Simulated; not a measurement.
The calculation used an electronic-structure code, DFT PBE, scalar-relativistic, plane waves, PAW, and for the lanthanide a 4f-in-core norm-conserving potential. All cells share a 690 eV cutoff and Γ-centred k meshes spaced at most about 0.3 Å⁻¹ (about 0.25 or finer for metals, 2π included). No spin polarisation.

These are static total energies at zero pressure.

Task: Which of these relaxed structures of TmH₂ is the lowest in energy?
1.

Space group P-3m1 (No. 164). a = 3.570 Å, b = 3.570 Å, c = 3.327 Å, α = 90.00°, β = 90.00°, γ = 120.00°
```json
{"atom": "Tm", "site": "1a", "symmetry": "-3m.", "x": "0.0000", "y": "0.0000", "z": "0.0000"}
{"atom": "H", "site": "2d", "symmetry": "3m.", "x": "0.3333", "y": "0.6667", "z": "0.2058"}
```

2.

Space group P6_3/mmc (No. 194). a = 3.612 Å, b = 3.612 Å, c = 5.508 Å, α = 90.00°, β = 90.00°, γ = 120.00°
| atom | site | symmetry | x | y | z |
| --- | --- | --- | --- | --- | --- |
| Tm | 2c | -6m2 | 0.3333 | 0.6667 | 0.2500 |
| H | 2d | -6m2 | 0.3333 | 0.6667 | 0.7500 |
| H | 2a | -3m. | 0.0000 | 0.0000 | 0.0000 |

Result: 2. The other, cell 1, lies 113 meV/atom higher. Counting H atoms around Tm (those within 1.25 times the shortest such distance or 1.15 times the sum of covalent radii, 1.27 where that leaves under three; a plus sign parts nearer from farther groups): cell 2 has Tm 3+6; cell 1 has Tm 6. Both come from invented guesses. The lowest form computed isn't among them: it has the fluorite type, space group Fm-3m (No. 225), 10.9 Å³/atom, is reached from a cell as deposited in COD and lies 0.31 eV/atom below the best shown.

With hydrogen, zero-point motion can shift such differences by 10 meV/atom or more. Cells relaxed within their symmetry can be saddle points. Some candidate types were left out of the draw beforehand, so a known form may be missing.

The lanthanide is trivalent by construction, without f bands, f moments or other valences.
